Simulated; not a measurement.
Calculated gradients around a point defect for LiF with Cl replacing F

Defect: Cl replacing F, neutral cell, 54 atoms; a supercell of LiF (rock salt type, Fm-3m) built from a COD entry, with the ions relaxed around the defect (PBE).

```
CELL_PARAMETERS angstrom
0.00000 6.04200 6.04200
6.04200 0.00000 6.04200
6.04200 6.04200 0.00000
ATOMIC_POSITIONS crystal
Li 0.00002 0.00002 0.00002
Li 0.98434 0.98434 0.34900
Li 0.00002 0.00002 0.66660
Li 0.98434 0.34900 0.98434
Li 0.98434 0.34900 0.34900
Li 0.00198 0.33135 0.66667
Li 0.00002 0.66660 0.00002
Li 0.00198 0.66667 0.33135
Li 0.00198 0.66667 0.66667
Li 0.34900 0.98434 0.98434
Li 0.34900 0.98434 0.34900
Li 0.33135 0.00198 0.66667
Li 0.34900 0.34900 0.98434
Li 0.33331 0.33331 0.33331
Li 0.33331 0.33331 0.66673
Li 0.33135 0.66667 0.00198
Li 0.33331 0.66673 0.33331
Li 0.33135 0.66667 0.66667
Li 0.66660 0.00002 0.00002
Li 0.66667 0.00198 0.33135
Li 0.66667 0.00198 0.66667
Li 0.66667 0.33135 0.00198
Li 0.66673 0.33331 0.33331
Li 0.66667 0.33135 0.66667
Li 0.66667 0.66667 0.00198
Li 0.66667 0.66667 0.33135
Li 0.66667 0.66667 0.66667
Cl 0.16667 0.16667 0.16667
F 0.16667 0.16667 0.50642
F 0.16667 0.16667 0.82691
F 0.16667 0.50642 0.16667
F 0.16590 0.50026 0.50026
F 0.16667 0.50642 0.82691
F 0.16667 0.82691 0.16667
F 0.16667 0.82691 0.50642
F 0.16743 0.83308 0.83308
F 0.50642 0.16667 0.16667
F 0.50026 0.16590 0.50026
F 0.50642 0.16667 0.82691
F 0.50026 0.50026 0.16590
F 0.50026 0.50026 0.50026
F 0.50241 0.50241 0.83092
F 0.50642 0.82691 0.16667
F 0.50241 0.83092 0.50241
F 0.50241 0.83092 0.83092
F 0.82691 0.16667 0.16667
F 0.82691 0.16667 0.50642
F 0.83308 0.16743 0.83308
F 0.82691 0.50642 0.16667
F 0.83092 0.50241 0.50241
F 0.83092 0.50241 0.83092
F 0.83308 0.83308 0.16743
F 0.83092 0.83092 0.50241
F 0.83308 0.83308 0.83308
```

Sites (sets of like atoms) are named by element and the number of their first atom in this list.

The defect sits at fractional position (0.1667, 0.1667, 0.1667).

All values are calculated (DFT, r2SCAN, plane waves and PAW, scalar-relativistic, 500 eV cutoff, Γ-centred 3×3×3 k-points, Fermi–Dirac smearing 0.01 eV), not measured.

V_zz is the principal component of the electric field gradient with the largest magnitude, η = (V_xx − V_yy)/V_zz and C_Q = eQV_zz/h.

Moments used: Q(35Cl) = -81.12 mb; Q(7Li) = -40.10 mb. A dash for C_Q marks nuclei without such a moment.

Question: What gradients do the nuclei at and around the defect feel?

Answer: The run is not spin-polarised.

```json
{"site": "Cl", "atoms alike": "1", "distance (Å)": "0.00", "to the next image (Å)": "8.54", "V_zz (10²¹ V/m²)": "0.00", "η": "–", "C_Q (MHz)": "0"}
{"site": "Li2", "atoms alike": "6", "distance (Å)": "2.20", "to the next image (Å)": "7.16", "V_zz (10²¹ V/m²)": "-0.056", "η": "0.00", "C_Q (MHz)": "0.054"}
{"site": "F29", "atoms alike": "12", "distance (Å)": "2.90", "to the next image (Å)": "5.64", "V_zz (10²¹ V/m²)": "-1.49", "η": "0.54", "C_Q (MHz)": "–"}
{"site": "Li1", "atoms alike": "8", "distance (Å)": "3.49", "to the next image (Å)": "6.04", "V_zz (10²¹ V/m²)": "0.006", "η": "0.00", "C_Q (MHz)": "-0.006"}
{"site": "F42", "atoms alike": "6", "distance (Å)": "4.06", "to the next image (Å)": "6.36", "V_zz (10²¹ V/m²)": "-0.11", "η": "0.00", "C_Q (MHz)": "–"}
{"site": "Li6", "atoms alike": "12", "distance (Å)": "4.50", "to the next image (Å)": "4.50", "V_zz (10²¹ V/m²)": "0.035", "η": "0.65", "C_Q (MHz)": "-0.034"}
{"site": "F32", "atoms alike": "8", "distance (Å)": "4.93", "to the next image (Å)": "4.93", "V_zz (10²¹ V/m²)": "0.15", "η": "0.00", "C_Q (MHz)": "–"}
{"site": "Li27", "atoms alike": "1", "distance (Å)": "6.04", "to the next image (Å)": "6.04", "V_zz (10²¹ V/m²)": "0.00", "η": "–", "C_Q (MHz)": "0"}
```

In the pure host every site is cubic and has no gradient, so all of these come from the defect and its images; values under about 0.05 can also be noise of the relaxation.

The impurity has 6 Li at 2.20 Å.

The defect repeats with the cell of 54 atoms, so it feels its images. Li6, F32 and Li27 lie about as near to a second image as to the first, so V_zz and η there (zeros too) aren't those beside a lone defect. The relaxation keeps the site symmetry m-3m of the start, so the impurity can't leave its site; a start off the site could end lower. With these PAW files V_zz is typically within 2 to 3 % of all-electron values, but misses above 10 % occur on Li.

Time and hardware: the run behind this (54 atoms in its input) took 29 s on one thread of AMD EPYC 9R45 (Zen 5). The command was `dft run input.yaml --threads 1 --pin off --max-ram 3072MiB --backend cpu --events-out ev --progress --plain --runs-dir out`. The machine was shared, so the time is rough. The program was a development build.
